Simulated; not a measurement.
Computed with DFT PBE, scalar-relativistic, plane waves, PAW. All cells share a 420 eV cutoff and Γ-centred k meshes spaced at most about 0.3 Å⁻¹ (about 0.25 or finer for metals, 2π included). No spin polarisation.

All energies are static (0 K, no zero-point motion).

Question: Which of these relaxed structures of Be3Cd2S is the lowest in energy?
A. Space group P6/mmm (No. 191), hexagonal, a = 4.683 Å, c = 7.756 Å. Be on a site of symmetry 6mm has 1 S at 1.86 Å, 1 Be at 2.02 Å and 6 Cd at 3.37 Å; Be on a site of symmetry 6/mmm has 2 Be at 2.02 Å and 6 Cd at 2.70 Å; around Cd lie 3 Cd at 2.70 Å, 3 Be at 2.70 Å and 6 Be at 3.37 Å; S is surrounded by 2 Be at 1.86 Å.
B. Space group P-6m2 (No. 187), hexagonal, a = 3.608 Å, c = 11.192 Å. Be on its first site is surrounded by 3 Be at 2.08 Å and 6 Cd at 2.62 Å; around Be on its second site lie 3 S at 2.08 Å and 6 Be at 3.61 Å; Cd has 6 Be at 2.62 Å and 1 Cd at 3.16 Å; S is surrounded by 3 Be at 2.08 Å; 1 more site not described.
C. Space group P6/mmm (No. 191), hexagonal, a = 5.121 Å, c = 4.280 Å. Around Be lie 4 Be at 2.56 Å, 4 Cd at 2.60 Å and 4 S at 3.34 Å; around Cd lie 6 Be at 2.60 Å, 3 Cd at 2.96 Å and 3 S at 2.96 Å; around S lie 6 Cd at 2.96 Å and 12 Be at 3.34 Å.
D. Space group P6/mmm (No. 191), hexagonal, a = 4.820 Å, c = 4.565 Å. Be has 4 Be at 2.41 Å, 2 S at 2.41 Å and 4 Cd at 2.67 Å; Cd has 6 Be at 2.67 Å and 3 Cd at 2.78 Å; S is surrounded by 6 Be at 2.41 Å.

Answer: B. The next of these, D, lies 64 meV/atom higher. Counting Be or Cd atoms around S (for each partner element, those within 1.25 times its shortest distance or 1.15 times the sum of covalent radii, where it is the nearest in units of that sum or under 1.3; the shortest distance is added where it exceeds 1.18 times the sum of covalent radii): B has S 3; D has S 6 from 2.4 Å; A has S 2; C has S 6 from 3.0 Å. All come from invented guesses. Even the lowest of the cells shown lies +0.19 eV/atom against the elements.

Cells relaxed within their symmetry can be saddle points. Some candidate types were left out of the draw beforehand, so a known form may be missing.
